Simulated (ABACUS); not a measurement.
# BPt under changes of volume

One of the cells (11.692 Å³/atom); the others are scaled copies at fixed shape and fractional positions:

```
B Pt
1.0
    -1.61132    1.61132    2.25163
     1.61132   -1.61132    2.25163
     1.61132    1.61132   -2.25163
B Pt
1 1
Cartesian
  0.0000 0.0000 2.2516
  0.0000 0.0000 0.0000
```

The cell was built by a generator and needn't be a form met in nature.

| Quantity | Value |
| --- | --- |
| Program | ABACUS 3.10.1 |
| Functional | PBE |
| Potentials or basis | PseudoDojo NC SR 0.4.1 PBE standard |
| Cutoff | 1143 eV |
| Density cutoff | 4572 eV |
| Basis | plane waves |
| k mesh | 12 × 12 × 12 |
| Occupations | fermi-dirac, width 0.05 eV |
| Spin | no spin polarisation |

| volume (Å³/atom) | energy over the lowest point (meV/atom) | pressure (GPa) |
| --- | --- | --- |
| 10.991 | 29.93 | 15.6 |
| 11.224 | 11.67 | 9.4 |
| 11.458 | 2.00 | 3.8 |
| 11.692 | 0.00 | -1.1 |
| 11.926 | 4.85 | -5.5 |
| 12.160 | 15.79 | -9.4 |
| 12.394 | ? | ? |

Task: What does the run at 12.394 Å³/atom give?

Result: Energy over the lowest point 32.15 meV/atom; pressure -12.9 GPa.

Worked out: A Birch-Murnaghan fit of order 3 (a polynomial in V^(-2/3)) to the other rows has its minimum at 11.64 Å³/atom with B0 = V·E''(V) = 239 GPa and B' = 4.9 at fixed shape and positions, which overstates the stiffness. It gives 32.13 meV/atom at 12.394 Å³/atom, against the run's 32.15, and -dE/dV = -12.9 GPa, against -12.9.

Energies are extrapolated to zero smearing.

Timing: 7 timed runs behind this (PBE equation of state; inputs of 2 atoms) took 11 to 15 s of wall time each (median 12 s), on 4 MPI ranks of AMD EPYC 9R45 (Zen 5). Launch command: `OMP_NUM_THREADS=1 mpirun -np 4 abacus > log`. The hosts were shared with other jobs.
